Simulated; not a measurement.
## SnO₂ (P-3m1) at 3 levels of theory

One geometry, relaxed with PBE+D3(BJ); plane waves with PAW potentials, scalar-relativistic. No spin polarisation. Gaps are the least over mesh and band path; pressure is positive in compression, and isn't given for hybrids.

Space group P-3m1 (No. 164). a = 3.216 Å, b = 3.216 Å, c = 4.600 Å, α = 90.00°, β = 90.00°, γ = 120.00°
```json
{"atom": "Sn", "site": "1a", "symmetry": "-3m.", "x": "0.0000", "y": "0.0000", "z": "0.0000"}
{"atom": "O", "site": "2d", "symmetry": "3m.", "x": "0.3333", "y": "0.6667", "z": "0.7803"}
```

| level | cutoff (eV) | k mesh | gap (eV) | pressure (GPa) |
| --- | --- | --- | --- | --- |
| PBE+D3(BJ) | 420 | 10×10×6 | 1.88 | 0.0 |
| r2SCAN | 500 | 10×10×6 | 2.38 | -4.6 |
| HSE06 | 420 | 6×6×4 | 3.41 | - |

The cell holds layers, chains or molecules whose binding is poorly described in rows without D3.

It was reached by relaxing an invented guess, and it needn't be the stable form of this composition.

Cost: 4 of the runs behind this (inputs of 3 atoms) took 1.8 to 14 min of wall time each, on one thread of Intel Xeon at 2.5 GHz (Skylake/Cascade Lake). The hosts were shared, so the times are rough. The program was a development build.
